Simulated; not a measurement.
**YC (P6_3/mmc, relaxed from a wurtzite start): a single-point run**

Aim: a sound single-point run of YC (P6_3/mmc, relaxed from a wurtzite start). The structure is shown as the input types it.

Program: an electronic-structure code. Level of theory: DFT PBE, scalar-relativistic, plane waves, PAW. These are calculated values, not measurements.

1 further run of the same task is left out (it didn't finish). Runs told in other sessions of the task aren't counted.

## Step 1: The system as given

Symmetry: P6_3/mmc, No. 194, hexagonal system. The conventional cell has a = 4.287 Å, b = 4.287 Å, c = 4.925 Å, α = 90.00°, β = 90.00°, γ = 120.00°. Y (site symmetry -6m2) has 5 C at 2.46 to 2.47 Å in its first shell of neighbours. C (site symmetry -6m2) is surrounded by 5 Y at 2.46 to 2.47 Å.

Coordinates:

```cif
data_structure
_symmetry_space_group_name_H-M 'P 1'
_symmetry_Int_Tables_number 1
_cell_length_a 4.2867
_cell_length_b 4.2867
_cell_length_c 4.9248
_cell_angle_alpha 90.000
_cell_angle_beta 90.000
_cell_angle_gamma 120.000
_cell_volume 78.37
loop_
_atom_site_label
_atom_site_type_symbol
_atom_site_fract_x
_atom_site_fract_y
_atom_site_fract_z
_atom_site_occupancy
Y1 Y 0.66667 0.33333 0.06256 1
Y2 Y 0.33333 0.66667 0.56256 1
C1 C 0.66667 0.33333 0.56264 1
C2 C 0.33333 0.66667 0.06264 1
```

## Step 2: Input and run

input.yaml reads:

```yaml
crystal:
  lattice:
    - [4.286653186329, 2.88673793414e-11, 0.0]
    - [-2.14332659319, 3.71235055656, 0.0]
    - [0.0, 0.0, 4.9248138779]
  atoms:
    - { symbol: "Y", position: [0.6666666666667, 0.3333333333333, 0.0625638345] }
    - { symbol: "Y", position: [0.3333333333333, 0.6666666666667, 0.5625638345] }
    - { symbol: C, position: [0.6666666666667, 0.3333333333333, 0.5626361655] }
    - { symbol: C, position: [0.3333333333333, 0.6666666666667, 0.0626361655] }
basis:
  ecutwfc: 420
  ecutrho_ratio: 4
kpoints:
  mp_grid: { grid: [10, 10, 6] }
hamiltonian:
  xc: pbe
scf:
  occupations: { method: fermi_dirac, width: 5.0 }
  max_iter: 80
output:
  forces: true
  stress: true
```

On the command line:

```console
$ dft run input.yaml --threads 2 --pin off --max-ram 2662MiB --backend cpu --events-out ev --progress --plain --runs-dir out
```

What happens when this is run?

The program finished normally. It gives a pressure of 65 GPa, which is large; a structure far from rest gives such values too, whatever the setting.

In the input, scf.occupations.method is fermi_dirac; scf.occupations.width is 5.0. Occupations are smeared over electronvolts, wider than many features of the bands. A Fermi-Dirac width of 5 eV is an electron temperature of 58000 K.

Run again and compare: set scf.occupations.method to gaussian and scf.occupations.width to 0.05.

Time and hardware: of two timed runs behind this (inputs of 4 atoms), the shorter took 25 s of wall time and the longer 32 s, on 2 threads of Arm Neoverse V2. Of these: PBE single point, 32 s. The hosts were shared, and the program was a development build.
